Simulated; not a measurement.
## Structures of Ti2Tl: which is lowest?

Plane-wave DFT with scalar-relativistic PAW potentials, cutoff 420 eV, Γ-centred meshes chosen by cell and gap, Gaussian smearing with energies taken to zero width. Every cell was relaxed (cell and atoms) in a run of its own, within the symmetry of its start. Functional: PBE.

Relaxed structures (starts from databases or built by putting these elements on another compound's sites):
A. R-3m, 3 atoms in the computed cell, a = 3.112 Å, c = 21.399 Å; sites (symmetry × multiplicity) Ti 3m × 6, Tl -3m × 3; start: built
B. P6/mmm, 3 atoms in the computed cell, a = 4.751 Å, c = 2.919 Å; sites (symmetry × multiplicity) Ti -6m2 × 2, Tl 6/mmm × 1; start: built
C. P4/mmm, 3 atoms in the computed cell, a = 3.853 Å, c = 4.440 Å; sites (symmetry × multiplicity) Ti mmm. × 2, Tl 4/mmm × 1; start: built

Q: Rank them by energy. Could pressure change the order?

A:
```tsv
structure	group	E − E(lowest) (meV/atom)	V (Å³/atom)	gap on mesh (eV)
A	R-3m	0.0	19.95	0.00
B	P6/mmm	152	19.02	0.00
C	P4/mmm	415	21.97	0.00
```

A is lowest, 152 meV/atom under B. B is denser by 0.93 Å³/atom, so pressure favours it: ΔE/ΔV, with ΔE in eV and 1 eV/Å³ = 160.2 GPa, gives about 26 GPa for equal enthalpy if both cells were rigid; at such pressures compression changes ΔV much, so this is a scale only. Other structures may lie lower than all of these, and vibrations aren't counted.

Spin-orbit coupling is left out, which matters for the bands of heavy elements. For Tl, Pb and Bi spin-orbit coupling shifts energies too.

Cost: 3 timed runs behind this (PBE cell relaxation; inputs of 3 atoms) took 50 s to 3.1 min of wall time each, on one thread of Arm Neoverse V1. Launch command: `dft run input.yaml --threads 1 --pin off --max-ram 2560MiB --backend cpu --events-out ev --progress --plain --runs-dir out`. The hosts were shared, and the program was a development build.
